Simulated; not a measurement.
Computed with an electronic-structure code, DFT PBE, scalar-relativistic, plane waves, PAW. Each cell gets a short relaxation within its symmetry: 420 eV, a coarse mesh through Γ, smearing of 0.15 eV, at most 16 steps to 0.08 eV/Å and 0.8 GPa. No spin polarisation. Energies are free energies per atom, good to about 0.1 eV/atom between metallic cells, end volumes are rough, and groups of ends are read at 0.1 Å.

Two trial cells of Cd3SnS4, not yet relaxed:

A.

```yaml
crystal:
  lattice:
    - [3.46436, 2.00015, 5.29793]
    - [-3.46436, 2.00015, 5.29793]
    - [0.00000, -4.00030, 5.29793]
  atoms:
    - { symbol: Cd, position: [0.00000, 0.00000, 0.50000] }
    - { symbol: Cd, position: [0.50000, 0.00000, 0.00000] }
    - { symbol: Cd, position: [0.00000, 0.50000, 0.00000] }
    - { symbol: Sn, position: [0.50000, 0.50000, 0.50000] }
    - { symbol: S, position: [0.50000, 0.50000, 0.00000] }
    - { symbol: S, position: [0.00000, 0.50000, 0.50000] }
    - { symbol: S, position: [0.50000, 0.00000, 0.50000] }
    - { symbol: S, position: [0.00000, 0.00000, 0.00000] }
```

B.

```yaml
crystal:
  lattice:
    - [4.50945, 0.00000, 0.00000]
    - [0.00000, 4.50945, 0.00000]
    - [0.00000, 0.00000, 8.26745]
  atoms:
    - { symbol: Cd, position: [0.00000, 0.00000, 0.00000] }
    - { symbol: Cd, position: [0.50000, 0.50000, 0.35080] }
    - { symbol: Cd, position: [0.50000, 0.50000, 0.64920] }
    - { symbol: Sn, position: [0.00000, 0.00000, 0.50000] }
    - { symbol: S, position: [0.50000, 0.00000, 0.17411] }
    - { symbol: S, position: [0.00000, 0.50000, 0.17411] }
    - { symbol: S, position: [0.50000, 0.00000, 0.82589] }
    - { symbol: S, position: [0.00000, 0.50000, 0.82589] }
```

Task: Which is lower as given, and which after relaxing?

Result: As given, B is lower by 0.38 eV/atom. Relaxed, A is lower by 0.29 eV/atom, so the order turns round. A goes from R-3m at 27.5 Å³/atom to Pm-3m at 21.7 Å³/atom and gains 1.00 eV/atom. B goes from P4/mmm at 21.0 Å³/atom to P4/mmm at 23.5 Å³/atom and gains 0.33 eV/atom. The closest pair in A goes from Cd–S and Sn–S at 3.32 Å to Cd–S and Sn–S at 2.79 Å. The closest pair in B goes from Cd–Cd at 2.47 Å to Cd–S at 2.54 Å. At the end: counting S atoms around Cd and Sn (those within 1.25 times the shortest such distance or 1.15 times the sum of covalent radii; the shortest distance is added where it is long for a bond; a slash parts the counts of unlike sites), A has Cd 6, Sn 6 and B has Cd 4/8 from 3.1 Å, Sn 8 from 3.2 Å.

Run times: of two of the runs behind this (PBE cell relaxation; inputs of 8 atoms), the shorter needed 78 s of wall time and the longer 87 s, on one thread of Intel Xeon at 2.5 GHz (Skylake/Cascade Lake). Launch command: `dft run input.yaml --threads 1 --pin off --max-ram 2560MiB --backend cpu --events-out ev --progress --plain --runs-dir out`. The hosts were shared with other jobs. The program was a development build.
